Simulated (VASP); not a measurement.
System: LaGeRh (dumbbells prototype, strained and with displaced atoms), 3 atoms in the cell.

Computed with PBE with spin–orbit coupling, plane waves, standard recommended PAW potentials in VASP 6.6.1.

Cutoff 403 eV; orbitals from an earlier step on the same cell; potentials La Rh_pv Ge_d; PREC = Accurate; k-mesh 2×2×2 shifted by (0.5, 0.5, 0.5) steps; Fermi–Dirac smearing of 0.15 eV.

```
La Rh Ge
1.0
    -3.59836   -0.12405    3.42433
    -0.02836    3.27324    3.27191
    -3.48710    3.31438   -0.01278
La Rh Ge
1 1 1
Direct
  0.74840 0.25686 0.02650
  0.20311 0.59782 0.43150
  0.30763 0.79862 0.70412
```

Problem. Would the cell expand or shrink if it were free to relax?

Solution. The pressure is 3.59 GPa, so at these settings the cell is compressed and would expand on average; the stress has mixed signs (xx, yy, zz: 4.73, 9.19, -3.15 GPa).

Problem. Which atom feels the largest force? Give all forces.

Solution. Rh2, 1.990 eV/Å.

```json
{"atom": "La1", "Fx (eV/Å)": "-1.357", "Fy (eV/Å)": "0.766", "Fz (eV/Å)": "-0.408"}
{"atom": "Rh2", "Fx (eV/Å)": "1.588", "Fy (eV/Å)": "-1.117", "Fz (eV/Å)": "-0.435"}
{"atom": "Ge3", "Fx (eV/Å)": "-0.232", "Fy (eV/Å)": "0.351", "Fz (eV/Å)": "0.843"}
```

VASP prints the stress at a fixed plane-wave basis, so it holds the Pulay stress of this cutoff.

The k-mesh is coarse, so these values belong to this mesh and can lie far from the converged ones. The elements were drawn onto a prototype; most such cells aren't known phases.

The VASP run behind this (3 atoms in its input) took 92 s of wall time on one MPI rank (processor not recorded). Command: `vasp_ncl`. The host was shared with other jobs.
